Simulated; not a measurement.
# Which functional gives which lattice for La₃InN?

Starting cell:

```yaml
crystal:
  lattice:
    - [5.12750, 0.00000, 0.00000]
    - [0.00000, 5.12750, 0.00000]
    - [0.00000, 0.00000, 5.12750]
  atoms:
    - { symbol: La, position: [0.00000, 0.50000, 0.50000] }
    - { symbol: La, position: [0.50000, 0.00000, 0.50000] }
    - { symbol: La, position: [0.50000, 0.50000, 0.00000] }
    - { symbol: In, position: [0.00000, 0.00000, 0.00000] }
    - { symbol: N, position: [0.50000, 0.50000, 0.50000] }
```

Plane waves and PAW, scalar-relativistic (no spin–orbit coupling), 6×6×6 k-mesh. No spin polarisation. In the setting of the table the starting cell (space group Pm-3m) has 5.128 × 5.128 × 5.128 Å. Each functional was followed to zero pressure by scaling the cell, shape and atoms held, then fitted over four more volumes within ±4 % of it.

(1) Order the functionals by equilibrium volume, smallest first.
A. PBEsol
B. PBE + D4
C. PBEsol + D3(BJ)

(2) What are the cells and stiffnesses?

## Answers

(1) C (24.99 Å³/atom), A (25.97 Å³/atom), B (26.39 Å³/atom).

(2) 
```
     functional  V0 (Å³/atom)                     cell  B0 (GPa)  B′ from the pressures               gap on the mesh  cutoff (eV)
PBEsol + D3(BJ)         24.99  4.999 × 4.999 × 4.999 Å        79                    4.0  zero (metallic on this mesh)          420
         PBEsol         25.97  5.065 × 5.065 × 5.065 Å        71                    4.4  zero (metallic on this mesh)          420
       PBE + D4         26.39  5.091 × 5.091 × 5.091 Å        67                    3.9  zero (metallic on this mesh)          420
```

The volumes span 5.6 %, from PBEsol + D3(BJ) to PBE + D4, and the stiffness falls as the cell grows. Adding D3(BJ) to PBEsol pulls the cell in by 3.8 %.

Caveats: the cell was built on a prototype listed for this compound, which may not be its ambient form.

Points behind the fit for PBEsol + D3(BJ):

```csv
V (Å³/atom),E − Emin (meV/atom),P (GPa)
23.987,10.59,3.48
24.487,2.57,1.67
24.986,0.00,0.02
25.486,2.35,-1.47
25.986,9.11,-2.81
```

Run times: 18 of the runs behind this (inputs of 5 atoms) took 1.1 to 1.6 s of wall time each (median 1.1 s), on 8 threads of Arm Neoverse V1. Launch command: `dft run input.yaml --threads 8 --pin off --max-ram 12288MiB --backend cpu --events-out ev --progress --plain --runs-dir out`. The hosts were shared, so the times are rough. The program was a development build.
